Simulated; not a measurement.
Al₃GaSb₄: competing structures

All numbers below come from an electronic-structure code, DFT PBE, scalar-relativistic, plane waves, PAW. All cells share a 420 eV cutoff and Γ-centred k meshes spaced at most about 0.3 Å⁻¹ (2π included). No spin polarisation.

Formation energies are uncorrected and refer to the elements' standard structures at the same level.

Temperature and zero-point effects are left out. Larger cells and other orderings weren't all tried, so the list isn't exhaustive. These runs have no spin–orbit coupling, which can matter for Sb. Kohn–Sham gaps at this level usually fall short of measured ones. The missing spin–orbit coupling can work the other way here.

Invented guesses were relaxed alike, and ends that match in structure were merged. ΔE counts from the first row. Coordination counts Sb atoms around Al and Ga (those within 1.25 times the shortest such distance or 1.15 times the sum of covalent radii). The ends were matched against large subsets of the Crystallography Open Database and the Materials Project, so a missing match doesn't prove that a structure is unreported.

```json
{"#": "1", "reached from": "Al and Ga ordered on zinc blende sites", "type and space group": "P-43m (No. 215)", "atoms": "8", "Å³/atom": "30.1", "coordination": "Al 4, Ga 4", "ΔE (meV/atom)": "0", "gap on mesh (eV)": "0.40", "in databases": "no match"}
{"#": "2", "reached from": "Al and Ga ordered on zinc blende sites", "type and space group": "I-42m (No. 121)", "atoms": "8", "Å³/atom": "30.1", "coordination": "Al 4, Ga 4", "ΔE (meV/atom)": "0", "gap on mesh (eV)": "0.74", "in databases": "no match"}
{"#": "3", "reached from": "Al and Ga ordered on zinc blende sites", "type and space group": "P-4m2 (No. 115)", "atoms": "8", "Å³/atom": "30.1", "coordination": "Al 4, Ga 4", "ΔE (meV/atom)": "2", "gap on mesh (eV)": "0.74", "in databases": "no match"}
```

The first two are tied within the noise. The first: Space group P-43m (No. 215), cubic, a = 6.225 Å. Al is surrounded by 4 Sb at 2.70 Å; around Ga lie 4 Sb at 2.70 Å; Sb has 3 Al at 2.70 Å and 1 Ga at 2.70 Å. Its energy over the elements is −0.169 eV/atom. A negative formation energy is needed for stability but isn't enough: competing phases decide. An observed structure of this formula, if there is one, may be missing.

```
CELL_PARAMETERS angstrom
6.22478 0.00000 0.00000
0.00000 6.22478 0.00000
0.00000 0.00000 6.22478
ATOMIC_POSITIONS crystal
Al 0.50000 0.00000 0.00000
Al 0.00000 0.00000 0.50000
Al 0.00000 0.50000 0.00000
Ga 0.50000 0.50000 0.50000
Sb 0.24990 0.75009 0.24990
Sb 0.24990 0.24990 0.75009
Sb 0.75009 0.75009 0.75009
Sb 0.75009 0.24990 0.24990
```

The second: Space group I-42m (No. 121), tetragonal, a = 6.222 Å, c = 12.445 Å. Al on a site of symmetry -42m has 4 Sb at 2.70 Å; around Al on a site of symmetry -4 lie 4 Sb at 2.69 Å; Ga is surrounded by 4 Sb at 2.69 Å; Sb is surrounded by 1 Ga at 2.69 Å and 3 Al at 2.69–2.70 Å. Counting Sb atoms around Al and Ga, the first and the second both have Al 4, Ga 4. Shaken at random and relaxed again, row 1 came back. Cells without such a test can be saddle points.
